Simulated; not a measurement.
Structures of Zn₃Mo: which is lowest?

Plane-wave DFT with scalar-relativistic PAW potentials, cutoff 420 eV, Γ-centred meshes chosen by cell and gap, Gaussian smearing with energies taken to zero width. Every cell was relaxed (cell and atoms) in a run of its own, within the symmetry of its start. Functional: PBE.

Relaxed structures (starts from databases or built by putting these elements on another compound's sites):
A. P6_3/mmc, 8 atoms in the computed cell, a = 4.364 Å, c = 7.966 Å; sites (symmetry × multiplicity) Zn -6m2 × 2 + 3m. × 4, Mo -6m2 × 2; start: built
B. Pm-3n, 8 atoms in the computed cell, a = 4.955 Å; sites (symmetry × multiplicity) Zn -4m.2 × 6, Mo m-3. × 2; start: built
C. Pm-3m, 4 atoms in the computed cell, a = 3.863 Å; sites (symmetry × multiplicity) Zn 4/mm.m × 3, Mo m-3m × 1; start: built

Q: Rank them by energy. Could pressure change the order?

A:
| structure | group | E − E(lowest) (meV/atom) | V (Å³/atom) | gap on mesh (eV) |
| --- | --- | --- | --- | --- |
| C | Pm-3m | 0.0 | 14.41 | 0.00 |
| B | Pm-3n | 436 | 15.21 | 0.00 |
| A | P6_3/mmc | 478 | 16.42 | 0.00 |

C is lowest, 436 meV/atom under B. The lowest is also the densest of these, so pressure wouldn't bring one of the others in at first order. Other structures may lie lower than all of these, and vibrations aren't counted.

Cost: 3 timed runs behind this (PBE cell relaxation; inputs of 4 to 8 atoms) needed 20 s to 3.6 min of wall time each, on one thread of Arm Neoverse V2. Launch command: `dft run input.yaml --threads 1 --pin off --max-ram 2560MiB --backend cpu --events-out ev --progress --plain --runs-dir out`. The hosts were shared, so the times are rough. The program was a development build.
